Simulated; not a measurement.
Method: DFT PBE, scalar-relativistic, plane waves, PAW. Settings: cutoff 420 eV, Γ-centred meshes spaced at most about 0.3 Å⁻¹, and about 0.25 Å⁻¹ or finer for metals (2π included), Gaussian smearing. Spin is collinear in cells that carry moments; the others ran without spin or lost their moments.

Each guess is relaxed in cell and atoms at zero pressure, on a coarse mesh first where it starts far from rest and then on a converged one. The steps can't lower the symmetry of the start, but it can rise. Energies are static (0 K, no zero-point motion).

Two unrelaxed guesses for Ca2TaO2:

A.

```
Ca Ta O
1.0
     4.72541    0.00000    0.00000
    -2.36271    4.09233    0.00000
     0.00000    0.00000    5.11825
Ca Ta O
2 1 2
Direct
  0.66667 0.33333 0.50000
  0.33333 0.66667 0.50000
  0.00000 0.00000 0.00000
  0.33333 0.66667 0.00000
  0.66667 0.33333 0.00000
```

B.

```
Ca Ta O
1.0
     4.59550    0.00000    0.00000
     0.00000    4.59550    0.00000
     0.00000    0.00000    3.98033
Ca Ta O
2 1 2
Direct
  0.00000 0.50000 0.50000
  0.50000 0.00000 0.50000
  0.50000 0.50000 0.00000
  0.00000 0.00000 0.31518
  0.00000 0.00000 0.68482
```

Task: Do they relax into the same structure? If not, which is lower?

Result: No. A ends lower, by 0.54 eV/atom. A: P6/mmm at 19.8 Å³/atom → P6/mmm at 15.1 Å³/atom; B: P4/mmm at 16.8 Å³/atom → P4/mmm at 21.6 Å³/atom. Counting O atoms around Ca and Ta (those within 1.25 times the shortest such distance or 1.15 times the sum of covalent radii, 1.27 where that leaves under three; the shortest distance is added where it exceeds 1.18 times the sum of covalent radii), the end of A has Ca 2, Ta 6 and the end of B has Ca 4, Ta 8 from 3.7 Å. The end of B holds O–O pairs (shortest 1.54 Å, as in peroxide); in the end of A the shortest O–O distance is 2.58 Å. End of A. Conventional cell: a = 4.475 Å, c = 4.348 Å. Ca is surrounded by 2 O at 2.17 Å, 3 Ca at 2.58 Å, 6 Ta at 3.38 Å and 6 O at 3.38 Å; around Ta lie 6 O at 2.58 Å and 12 Ca at 3.38 Å; O is surrounded by 2 Ca at 2.17 Å, 3 Ta at 2.58 Å and 3 O at 2.58 Å. End of B. Conventional cell: a = 4.631 Å, c = 5.032 Å. Ca has 4 O at 2.44 Å, 4 Ca at 3.27 Å and 4 Ta at 3.42 Å; around Ta lie 8 Ca at 3.42 Å and 8 O at 3.71 Å; O has 1 O at 1.54 Å, 4 Ca at 2.44 Å, 1 O at 3.49 Å and 4 Ta at 3.71 Å.

Ends held by symmetry can be saddle points. Neither end is the lowest form computed: that has space group I4/mmm (No. 139) and lies 1.21 eV/atom below the better end. Spin–orbit coupling, which can matter for Ta, is left out. In P6/mmm an odd number of electrons in the primitive cell allows no gap without spin; a larger cell or a magnetic state could open one. A magnetic state wasn't ruled out in cells without spin, among them P6/mmm. The magnetic state reached may not be the lowest. Some structure types and database cells were kept out of the candidates from the start, so a known form may be missing.
